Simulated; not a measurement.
A crystal relaxed with r2SCAN in a PAW code has space group P-4m2 (No. 115) and a = 3.852 Å, c = 11.150 Å.

```json
{"atom": "Xx", "site": "2e", "x": "0.0000", "y": "0.0000", "z": "0.7705"}
{"atom": "Sb", "site": "2g", "x": "0.0000", "y": "0.5000", "z": "0.8851"}
{"atom": "Xx", "site": "1b", "x": "0.5000", "y": "0.5000", "z": "0.0000"}
{"atom": "Sb", "site": "2g", "x": "0.0000", "y": "0.5000", "z": "0.3450"}
{"atom": "Al", "site": "1c", "x": "0.5000", "y": "0.5000", "z": "0.5000"}
```

r2SCAN gives an indirect gap of 0.27 eV, from Γ to Z; the least direct gap is 0.29 eV at Γ. Least and direct gap differ so little that the kind isn't settled. With HSE06 the valence top lies at Γ and the conduction bottom at Z, 0.67 eV higher; the smallest vertical gap, at Γ, is 0.69 eV. With PBE the valence top lies at Γ and the conduction bottom at Z, 0.14 eV higher; the smallest vertical gap, at Γ, is 0.16 eV. Meshes: r2SCAN 6×6×2, HSE06 4×4×2, PBE 6×6×2.

Q: Which element is Xx?
A. B
B. Ga
C. Tl
D. In

A: A. Xx is B: AlB3Sb4 as one 8-atom ordering (P-4m2) on the zincblende lattice. B is surrounded by 4 Sb at 2.31–2.32 Å; Sb is surrounded by 4 B at 2.31 Å; B is surrounded by 4 Sb at 2.31 Å; Sb is surrounded by 2 B at 2.32 Å and 2 Al at 2.59 Å; Al is surrounded by 4 Sb at 2.59 Å.

Spin-unpolarised throughout. Whether this structure exists isn't addressed.

Spin-orbit coupling is left out, which matters wherever the heavy atoms make up the band edges.

The meshes of the hybrids are coarse, so their gaps aren't converged to the digits shown.

Wall times with 8 atoms in the input: r2SCAN single point, 5.4 s; PBE band structure, 7.4 s; PBE relaxation, 18 s; r2SCAN relaxation, 25 s; HSE06 single point, 59 s. They ran on 4 threads of Intel Xeon Platinum 8488C (Sapphire Rapids). Launch command: `dft run input.yaml --threads 4 --pin off --max-ram 6451MiB --backend cpu --events-out ev --progress --plain --runs-dir out`. The times give a sense of scale, and aren't a controlled comparison. The hosts were shared, and the program was a development build.
